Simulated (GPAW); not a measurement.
Set up this calculation in GPAW 26.7.0, as an ASE script.

```yaml
Task: equation of state
Functional: mBEEF
Potentials_or_basis: GPAW PAW data sets (gpaw-data 1.2.1)
Cutoff: 800 eV
Basis: pw
k_mesh: 8 × 8 × 8
Occupations: fermi-dirac, width 0.05 eV
Spin: no spin polarisation
Maxiter: 150
Eos_scales: "[0.94, 0.96, 0.98, 1.0, 1.02, 1.04, 1.06]"
```

The system is CuO.

```
Cu O
1.0
     2.55255    0.00000    0.00000
     0.00000    2.55255    0.00000
     0.00000    0.00000    2.55255
Cu O
1 1
Direct
  0.00000 0.00000 0.00000
  0.50000 0.50000 0.50000
```

Measurements of this composition are mostly on another form, of space group No. 15.

One way to write it, as run:

run.py

```python
from ase import Atoms
from ase.eos import EquationOfState
from ase.io import Trajectory
from ase.units import GPa
from gpaw import GPAW, PW

atoms = Atoms(['Cu', 'O'],
              cell=[[2.55255061, 0.0, 0.0],
                    [0.0, 2.55255061, 0.0],
                    [0.0, 0.0, 2.55255061]],
              scaled_positions=[[0.0, 0.0, 0.0],
                                [0.5, 0.5, 0.5]],
              pbc=True)

traj = Trajectory('eos.traj', 'w')
volumes, energies = [], []
for x in [0.94, 0.96, 0.98, 1.0, 1.02, 1.04, 1.06]:
    a = atoms.copy()
    a.set_cell(atoms.cell * x**(1 / 3), scale_atoms=True)
    calc = GPAW(mode=PW(800),
                xc='mBEEF',
                kpts={'size': (8, 8, 8), 'gamma': True},
                occupations={'name': 'fermi-dirac', 'width': 0.05},
                nbands=19,
                convergence={'density': 1e-05, 'energy': 1e-05},
                maxiter=150,
                txt=f'eos-{x:.2f}.txt')
    a.calc = calc
    energies.append(a.get_potential_energy(force_consistent=True))
    volumes.append(a.get_volume())
    p = -a.get_stress()[:3].mean() / GPa
    calc.write(f'eos-{x:.2f}.gpw')
    traj.write(a)
    print(f'{x:.2f} {volumes[-1]:10.4f} A^3 {energies[-1]:14.6f} eV {p:9.3f} GPa', flush=True)

v0, e0, B = EquationOfState(volumes, energies, eos='birchmurnaghan').fit()
print(f'V0 = {v0:.4f} A^3, E0 = {e0:.6f} eV, B0 = {B / GPa:.2f} GPa')
```

Potentials or basis: GPAW PAW data sets (gpaw-data 1.2.1), pw.

Command:

```sh
$ OMP_NUM_THREADS=1 python run.py
```

It gave:

```
Equilibrium volume : 9.04 Å³/atom (rough: see the caveat)
Bulk modulus       : 178 GPa (rough)
```

Caveat: with this Cu data set, volumes or pressures lay over 1.5 % or 2 GPa off other programs in two to four cells of ten; the minimum lies near or beyond the end of the volumes run; the PAW data sets were made with another functional, which shifts forces and pressure a little; the run has no spin polarisation.

Wall time 4 min on 1 thread of Arm Neoverse V2, on a shared host, peak memory 0.65 GiB.
